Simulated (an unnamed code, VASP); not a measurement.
# AlAs: VASP beside the unnamed code, part 2 of 2

One calculation is typed for both programs; each brings its own data sets. How far apart do they land? The cell is taken from a series of runs on this material, whose earlier steps may have relaxed, scaled, displaced or heated it; both programs get it as it stands.

VASP 6.6.1 and the unnamed code.

So far: The structure; VASP: single point, PBEsol.

## 3. The unnamed code: single point, PBEsol

Level of this step: the unnamed code beside VASP: Kohn-Sham DFT, plane waves, PBEsol (unnamed code).

The unnamed code runs on its PAW soft_1 files.

The same cell, functional, mesh and smearing now go to the unnamed code, which takes its cutoff from its data sets.

The input, input.yaml:

```yaml
crystal:
  lattice:
    - [4.0029314883, 0.0, 0.0]
    - [0.0, 5.661, 0.0]
    - [0.0, 0.0, 42.3205204181]
  atoms:
    - { symbol: As, position: [0.5, 0.280256621, 0.837471893] }
    - { symbol: Al, position: [0.0, 0.076765927, 0.8201122839] }
    - { symbol: Al, position: [0.5, 0.4937644719, 0.7868399083] }
    - { symbol: As, position: [0.0, 0.7453759637, 0.7839228515] }
    - { symbol: Al, position: [0.0, -0.0007642855, 0.7364137519] }
    - { symbol: As, position: [0.5, 0.2525469737, 0.7378018037] }
    - { symbol: Al, position: [0.5, 0.4986388221, 0.6899356626] }
    - { symbol: As, position: [0.0, 0.7493646832, 0.6892032857] }
    - { symbol: Al, position: [0.0, 0.0003043527, 0.6419367111] }
    - { symbol: As, position: [0.5, 0.2508911727, 0.6421892722] }
    - { symbol: Al, position: [0.5, 0.5, 0.594586065] }
    - { symbol: As, position: [0.0, 0.75, 0.594586065] }
    - { symbol: Al, position: [0.0, 0.0, 0.547293032] }
    - { symbol: As, position: [0.5, 0.25, 0.547293032] }
    - { symbol: Al, position: [0.5, 0.5, 0.5] }
    - { symbol: As, position: [0.0, 0.75, 0.5] }
    - { symbol: Al, position: [0.0, 0.0, 0.452706968] }
    - { symbol: As, position: [0.5, 0.25, 0.452706968] }
    - { symbol: Al, position: [0.5, 0.5, 0.405413935] }
    - { symbol: As, position: [0.0, 0.75, 0.405413935] }
    - { symbol: Al, position: [0.0, 0.0003043527, 0.3580632889] }
    - { symbol: As, position: [0.5, 0.2508911727, 0.3578107278] }
    - { symbol: Al, position: [0.5, 0.4986388221, 0.3100643374] }
    - { symbol: As, position: [0.0, 0.7493646832, 0.3107967143] }
    - { symbol: Al, position: [0.0, -0.0007642855, 0.2635862481] }
    - { symbol: As, position: [0.5, 0.2525469737, 0.2621981963] }
    - { symbol: Al, position: [0.5, 0.4937644719, 0.2131600917] }
    - { symbol: As, position: [0.0, 0.7453759637, 0.2160771485] }
    - { symbol: Al, position: [0.0, 0.076765927, 0.1798877161] }
    - { symbol: As, position: [0.5, 0.280256621, 0.162528107] }
kpoints:
  mp_grid: { grid: [8, 6, 1] }
scf:
  occupations: { method: fermi_dirac, width: 0.02 }
  n_extra_bands: 36
hamiltonian:
  xc: pbesol
  pseudopotentials: { kind: paw, paw: { folder: soft_1 }, xc_functional: pbe }
output:
  forces: true
  write_potential: true
  volumetric_format: []
  dos:
    projected:
      site_lists:
        layer_1: [1, 0]
        layer_2: [2, 3]
        layer_3: [4, 5]
        middle: [14, 15]
        other_layers: [6, 7, 8, 9, 10, 11, 12, 13, 16, 17, 18, 19, 20, 21, 22, 23, 24, 25, 26, 27, 28, 29]
    de: 0.05
    e_range: [-30, 12]
    method: { smearing: { sigma: 0.12, scheme: gaussian } }
  eigenstates:
    kpoints:
      - [0.5, 0.0, 0.0]
      - [0.45, 0.0, 0.0]
      - [0.4, 0.0, 0.0]
      - [0.35, 0.0, 0.0]
      - [0.3, 0.0, 0.0]
      - [0.25, 0.0, 0.0]
      - [0.2, 0.0, 0.0]
      - [0.15, 0.0, 0.0]
      - [0.1, 0.0, 0.0]
      - [0.05, 0.0, 0.0]
      - [0.0, 0.0, 0.0]
      - [0.0, 0.0625, 0.0]
      - [0.0, 0.125, 0.0]
      - [0.0, 0.1875, 0.0]
      - [0.0, 0.25, 0.0]
      - [0.0, 0.3125, 0.0]
      - [0.0, 0.375, 0.0]
      - [0.0, 0.4375, 0.0]
      - [0.0, 0.5, 0.0]
      - [0.05, 0.5, 0.0]
      - [0.1, 0.5, 0.0]
      - [0.15, 0.5, 0.0]
      - [0.2, 0.5, 0.0]
      - [0.25, 0.5, 0.0]
      - [0.3, 0.5, 0.0]
      - [0.35, 0.5, 0.0]
      - [0.4, 0.5, 0.0]
      - [0.45, 0.5, 0.0]
      - [0.5, 0.5, 0.0]
      - [0.5, 0.4375, 0.0]
      - [0.5, 0.375, 0.0]
      - [0.5, 0.3125, 0.0]
      - [0.5, 0.25, 0.0]
      - [0.5, 0.1875, 0.0]
      - [0.5, 0.125, 0.0]
      - [0.5, 0.0625, 0.0]
    e_range: [-8.0, 6.0]
    unfold:
      supercell_matrix: [[1, 0, 0], [0, 1, 0], [0, 0, 1]]
      layers:
        axis: 3
        edges: [0.068012, 0.239137, 0.423388, 0.576612, 0.76086, 0.931986]
```

Launch:

```console
$ dft run input.yaml --threads 4 --pin off --max-ram 11264MiB --backend cpu --events-out ev --progress --plain --runs-dir out
```

Numbers of over 12 decimals in the logs are rounded to 6 here.

Output:

```text
scf.n_extra_bands = 36 over 135 filled bands (N_el = 270.0): the run solves 171 bands
Engine: dft, aarch64-unknown-linux-gnu
Pseudopotentials: kind: paw
Pseudopotential: As, paw, valence charge 15, recommended cutoff 420 eV (normal), soft_1/As.paw
Pseudopotential: Al, paw, valence charge 3, recommended cutoff 420 eV (normal), soft_1/Al.paw
Functional definition: PBEsol
  exchange = pbesol_x
  correlation = pbesol_c
Crystal: 30 atoms, lattice volume = 959.008 Å³
Basis set: ecut = 420 eV, 18875 PW (Γ), exchange–correlation on 54×80×576 points (8 copies of the dense FFT grid, shifted against one another)
Bands: 171, of which v1, the nominal top of the filled ones, is band 135 counted from 1 (134 counted from 0)
Symmetry: 4 space group operations
Space group: Pmm2 (ITA 25), of the structure as read, at distance tolerance 9.9e-5 Å
k-points: 20 of 48 (time reversal used)
Non-local potential: As, projectors of the file, l = 0: 2, l = 1: 2, l = 2: 3, l = 3: 1
Non-local potential: Al, projectors of the file, l = 0: 2, l = 1: 2, l = 2: 1
PAW form: soft (Blöchl's): semilocal exchange-correlation on the pseudo side does not see the compensation charge
PAW frozen core: As, regenerated for the run's functional, and the local potential with it (the file was generated under x = pbe(κ = 0.804, μ = 0.219515), c = pbe(β = 0.066725))
PAW frozen core: Al, regenerated for the run's functional, and the local potential with it (the file was generated under x = pbe(κ = 0.804, μ = 0.219515), c = pbe(β = 0.066725))
PAW one-centre angular grid: As, 590 points (default); XC on 64 Gauss nodes
PAW one-centre angular grid: Al, 110 points (default); XC on 64 Gauss nodes
Initial density: superposition of atomic densities (neutral atoms: chi_scale 0, normalization atom)
Initial wavefunctions: pseudopotential atomic-orbital guess
Functional: x = pbesol(κ = 0.804, μ = 0.123457), c = pbesol(β = 0.046)
SCF iter   1: F=—  HF=-80078.933985 eV  |F-HF|=—  |Δ(HF+E_count)|=         —  Δρ=3.27e-2  dr2=1.47e1  ethr=3.10e-3  ⟨swp⟩=6.7  Hψ=13997  notcnv=0  defer=100
preconditioner: auto → Resta (q_TF=auto, 2.209 Å⁻¹)  ε∞=3.2  [insulator: Δε(μ)=1.606 eV  Ē_g=8.814 eV  σ=0.020 eV  W_gap=1.00  n_scr=180 (ndim 8)  ℏωp=13.1 eV  f_vac=0.268  D(μ)=0.00/eV (n_scr^D=0)  ε∞_Penn≈3.2  vacuum switching on, ρ_ref=5.6e-3 e/Å³]
SCF iter   2: F=—  HF=-80075.466339 eV  |F-HF|=—  |Δ(HF+E_count)|=    3.47e0  Δρ=1.74e-2  dr2=3.52e0  ethr=3.10e-3  ⟨swp⟩=2.1  Hψ=4803  notcnv=0  defer=597
SCF iter   3: F=—  HF=-80074.511939 eV  |F-HF|=—  |Δ(HF+E_count)|=   9.54e-1  Δρ=2.96e-3  dr2=1.16e-1  ethr=1.30e-3  ⟨swp⟩=3.1  Hψ=5650  notcnv=0  defer=597
SCF iter   4: F=—  HF=-80074.452149 eV  |F-HF|=—  |Δ(HF+E_count)|=   5.98e-2  Δρ=1.28e-3  dr2=1.81e-2  ethr=4.30e-5  ⟨swp⟩=3.5  Hψ=5786  notcnv=0  defer=597
SCF iter   5: F=—  HF=-80074.459401 eV  |F-HF|=—  |Δ(HF+E_count)|=   7.25e-3  Δρ=3.38e-4  dr2=3.45e-3  ethr=6.70e-6  ⟨swp⟩=2.4  Hψ=4002  notcnv=0  defer=598
SCF iter   6: F=—  HF=-80074.460498 eV  |F-HF|=—  |Δ(HF+E_count)|=   1.10e-3  Δρ=1.55e-4  dr2=1.42e-3  ethr=1.28e-6  ⟨swp⟩=2.2  Hψ=3945  notcnv=0  defer=598
SCF iter   7: F=—  HF=-80074.460659 eV  |F-HF|=—  |Δ(HF+E_count)|=   1.61e-4  Δρ=6.49e-5  dr2=1.97e-4  ethr=5.26e-7  ⟨swp⟩=2.2  Hψ=3941  notcnv=0  defer=588
SCF iter   8: F=—  HF=-80074.460692 eV  |F-HF|=—  |Δ(HF+E_count)|=   3.38e-5  Δρ=2.68e-5  dr2=5.30e-5  ethr=7.31e-8  ⟨swp⟩=2.0  Hψ=3976  notcnv=0  defer=588
SCF iter   9: F=—  HF=-80074.460809 eV  |F-HF|=—  |Δ(HF+E_count)|=   1.17e-4  Δρ=1.00e-5  dr2=2.76e-6  ethr=1.96e-8  ⟨swp⟩=2.0  Hψ=3764  notcnv=0  defer=588
SCF iter  10: F=—  HF=-80074.460810 eV  |F-HF|=—  |Δ(HF+E_count)|=   1.20e-6  Δρ=3.82e-6  dr2=4.27e-7  ethr=1.02e-9  ⟨swp⟩=2.0  Hψ=3860  notcnv=0  defer=588
SCF iter  11: F=-80074.460811 eV  HF=-80074.460811 eV  |F-HF|=4.77e-8  |Δ(HF+E_count)|=   2.65e-7  Δρ=1.63e-6  dr2=6.39e-8  ethr=3.70e-11  ⟨swp⟩=20.6  Hψ=28861  notcnv=0
SCF 1 converged in 11 iterations: F = -80074.460811 eV  dr2 = 6.39e-8
  greatest PAW one-centre occupation: 0.999 electrons in one spin orbital (limit 2), on the As atom at site 29 (counted from 0), in its partial waves of l = 2
NSCF: frozen V_eff on 36 k-points
[...]
E_paw        = -36420.198253  (= ΣΔE_a)
  E_vpaw       = -1754.428092  (= ΣTr[D̂ρ^β])
  E_aug_tail   = -0.000102  (compensation charges beyond the density's cutoff)
  E_ewald      = 63755.077726
  E_core_change = 14.783539  (= ΣΔE_core)
  E_smearing   = -0.000000  (= −TS)
  E_closure    = -0.000000  (closes the sum)
  Σ components = -80074.460811   (vs F -80074.460811, Δ=0.00e0)
--- Forces (eV/Å), atoms counted from 1 ---
  atom   1  As     0.00000000     0.00064729     0.00332508
  atom   2  Al     0.00000000    -0.00095983    -0.00187012
  atom   3  Al     0.00000000    -0.00317956     0.00319268
  atom   4  As     0.00000000     0.00491778    -0.00087055
  atom   5  Al     0.00000000     0.00119190     0.00415011
  atom   6  As     0.00000000     0.00230322    -0.00494177
  atom   7  Al     0.00000000    -0.00426863     0.00100245
  atom   8  As     0.00000000     0.00028365    -0.00316215
  atom   9  Al     0.00000000     0.00009388     0.00078140
  atom  10  As    -0.00000000     0.00264975    -0.00076988
  atom  11  Al    -0.00000000    -0.01032456     0.05060505
  atom  12  As     0.00000000     0.01197646     0.01202688
  atom  13  Al    -0.00000000    -0.00389992     0.00356998
  atom  14  As    -0.00000000    -0.00504798     0.00534853
  atom  15  Al     0.00000000     0.00725785     0.00000000
  atom  16  As     0.00000000    -0.00001025    -0.00000000
  atom  17  Al    -0.00000000    -0.00389992    -0.00356998
  atom  18  As    -0.00000000    -0.00504798    -0.00534853
  atom  19  Al    -0.00000000    -0.01032456    -0.05060505
  atom  20  As     0.00000000     0.01197646    -0.01202688
  atom  21  Al     0.00000000     0.00009388    -0.00078140
  atom  22  As    -0.00000000     0.00264975     0.00076988
  atom  23  Al     0.00000000    -0.00426863    -0.00100245
  atom  24  As     0.00000000     0.00028365     0.00316215
  atom  25  Al     0.00000000     0.00119190    -0.00415011
  atom  26  As     0.00000000     0.00230322     0.00494177
  atom  27  Al     0.00000000    -0.00317956    -0.00319268
  atom  28  As     0.00000000     0.00491778     0.00087055
  atom  29  Al     0.00000000    -0.00095983     0.00187012
  atom  30  As     0.00000000     0.00064729    -0.00332508
  max |Σ_I F_I| component: 1.45e-5 eV/Å
--- Band table (eV; the first three rows and the last of 20) ---
  k-point 0: bands = [... 131 lower, 2.6554, 2.6608, 2.7168, 2.7253, 4.1175, 4.2823, 4.4627, 4.6638, ... 32 higher]
  k-point 1: bands = [... 131 lower, 2.4991, 2.5002, 2.5249, 2.5326, 4.2628, 4.4174, 4.6130, 4.8563, ... 32 higher]
  k-point 2: bands = [... 131 lower, 2.1097, 2.1112, 2.2922, 2.2978, 4.6265, 4.7206, 4.9258, 5.0257, ... 32 higher]
  k-point 19: bands = [... 131 lower, 1.8520, 1.8852, 2.1800, 2.2100, 4.5213, 4.6105, 4.9635, 5.2621, ... 32 higher]
```

Wall time 9.5 min (4 threads of Arm Neoverse V1, shared host); peak memory 6.4 GiB.

Reading the cycles: dr2 is the Hartree energy of the density residual (eV), the measure of convergence; HF is the Harris–Foulkes estimate of the energy, which meets the free energy F at convergence.

## 4. Comparison

Known differences besides the potentials themselves: the data sets hold 270 valence electrons in the unnamed code (on its PAW soft_1 files) and 120 in VASP; the cutoff is 420 eV in the unnamed code and 400 eV in VASP; the unnamed code makes its cores anew for this functional, VASP keeps those of its PBE data sets. Total energies have different zeros and are not compared.

Both answers:

| quantity | unnamed code | VASP | difference |
| --- | --- | --- | --- |
| gap on the k mesh (eV) | 0.888 | 0.876 | +0.011 |

The largest component of a force difference here is 45 meV/Å. A gap on the mesh is an upper bound, since the band edges may lie between its points. Where the cell holds vacuum, a pressure given here is an average over it and none of the material.

## 5. Summary of results

```yaml
difference_in_gap_on_the_k_mesh_single_point_pbesol: 0.011 eV
r_m_s_force_difference_single_point_pbesol: 7.5 meV/Å
```

What this shows: The r.m.s. force difference is 7.5 meV/Å (single point, PBEsol), within the 12 meV/Å picked in this series as the mark of a large difference. The data sets hold unlike numbers of valence electrons (270 in the unnamed code and 120 in VASP), so part of the differences may come from the potentials. Such differences can come from data sets, numerical settings and the points named under the comparisons, not from the functional's error against experiment.

[Lines on the potential files, build, host, timing and source positions are cut from VASP's logs without a mark.]

[Logs are printed without paths, hosts, clocks, repeated set-up lines and the standing remarks that a program may print on its own settings, such as how far it seeks lower states.]

[Hosts, paths, dates, database ids (printed as entryN), source tags and the programs' standing remarks are cut or masked in the printed files.]

[VASP runs that did not converge can be left out without a line of their own.]
